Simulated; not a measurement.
**What a trial cell of As₃I relaxes into**

Theory: DFT PBE, scalar-relativistic, plane waves, PAW. Cutoff 420 eV, Γ-centred k mesh, Gaussian smearing, no spin polarisation in the final step.

The start puts As₃I on the anti-ReO3 structure type (Pm-3m, No. 221), with I in place of Re, As in place of O, at a guessed volume.

```yaml
crystal:
  lattice:
    - [5.09820, 0.00000, 0.00000]
    - [0.00000, 5.09820, 0.00000]
    - [0.00000, 0.00000, 5.09820]
  atoms:
    - { symbol: As, position: [0.50000, 0.00000, 0.00000] }
    - { symbol: As, position: [0.00000, 0.50000, 0.00000] }
    - { symbol: As, position: [0.00000, 0.00000, 0.50000] }
    - { symbol: I, position: [0.00000, 0.00000, 0.00000] }
```

Cell and atoms relax at zero pressure; the relaxation can't lower the symmetry of the start. After a coarse first stage the cell is made exact in the group found at 0.06 Å.

Energies over the elements count from the elements' standard structures at the same level, with no empirical corrections.

**Question.** Describe the relaxed structure.

**Answer.** It keeps Pm-3m (No. 221). The result has the ReO3 structure. Conventional cell: a = 5.495 Å. Around As lie 2 I at 2.75 Å; I has 6 As at 2.75 Å.

```
As I
1.0
     5.49537    0.00000    0.00000
     0.00000    5.49537    0.00000
     0.00000    0.00000    5.49537
As I
3 1
Direct
  0.50000 0.00000 0.00000
  0.00000 0.50000 0.00000
  0.00000 0.00000 0.50000
  0.00000 0.00000 0.00000
```

**Question.** What are its volume, energy, density and gap?

**Answer.** The volume per atom is 41.49 Å³. The density is 3.52 g/cm³ and the energy over the elements is 1.63 eV/atom. The gap on the 8×8×8 mesh is 0 eV (a metal).

The final run used a 8×8×8 mesh on its 4-atom cell and 0.10 eV smearing. The k mesh leaves about 4 meV/atom of noise in metals. Spin–orbit coupling is left out. Symmetry constrained the relaxation, so the result can be a saddle point. The steps took roughly 70 core-seconds in all.

Cost: 3 runs of about 1.1 core-minutes in all, on Arm Neoverse V1 (shared hosts).